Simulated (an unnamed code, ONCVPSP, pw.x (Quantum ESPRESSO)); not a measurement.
**What a changed setting does to a pw.x run (bcc Zr)**

Potential: optimised norm-conserving Vanderbilt (ONCV), ONCVPSP 4.0.1.1 (patched build), PBE; core [Ar] 3d10, reference 4s2 4p6 4d3 5s1; waves: 4s+5s: rc 1.80 bohr, ncon 4, nbas 7, qcut 5.5 1/bohr, 2 projectors; 4p: rc 2.15 bohr, ncon 3, nbas 7, qcut 6.3 1/bohr, 2 projectors, debl 1.7 Ha; 4d: rc 1.80 bohr, ncon 3, nbas 8, qcut 7.1 1/bohr, local; local part: the d channel; core correction: Teter function, fcfact 4.5, rcfact 1.7.

The reference run (k-mesh 13³, cutoffs 55/220 Ry, Fermi–Dirac 0.01 Ry, mixing_beta 0.4, conv_thr 1e-9, no spin) gives -0.24 GPa at 23.074 Å³/atom, where all-electron LAPW gives -0.34 GPa. This run, with its own iteration cap, changes smearing to box, a wrong or extreme entry chosen on purpose.

```
&control
  calculation='scf', prefix='x', pseudo_dir='./', outdir='./tmp', tstress=.true., disk_io='none'
/
&system
  ibrav=0, nat=1, ntyp=1, ecutwfc=55, ecutrho=220, nbnd=14,
  occupations='smearing', smearing='box', degauss=0.01
/
&electrons
  conv_thr=1e-09, mixing_beta=0.4, electron_maxstep=70
/
ATOMIC_SPECIES
Zr 1.0 Zr.UPF
CELL_PARAMETERS angstrom
  -1.79344322 1.79344322 1.79344322
  1.79344322 -1.79344322 1.79344322
  1.79344322 1.79344322 -1.79344322
ATOMIC_POSITIONS crystal
Zr 0.0000 0.0000 0.0000
K_POINTS automatic
13 13 13 0 0 0
```

```bash
pw.x < Zr.scf.in > Zr.scf.out
```

Problem. How does the run end?

Solution. It stops with "set_occupations: smearing box unknown".

```
Error in routine  set_occupations (1):
      smearing box unknown
```

The run took about 0.7 s on one core of a shared host (AMD EPYC 7R43 64-Core Processor, 256 threads, 1004 GiB, load 102).

The version of Quantum ESPRESSO was 7.5.
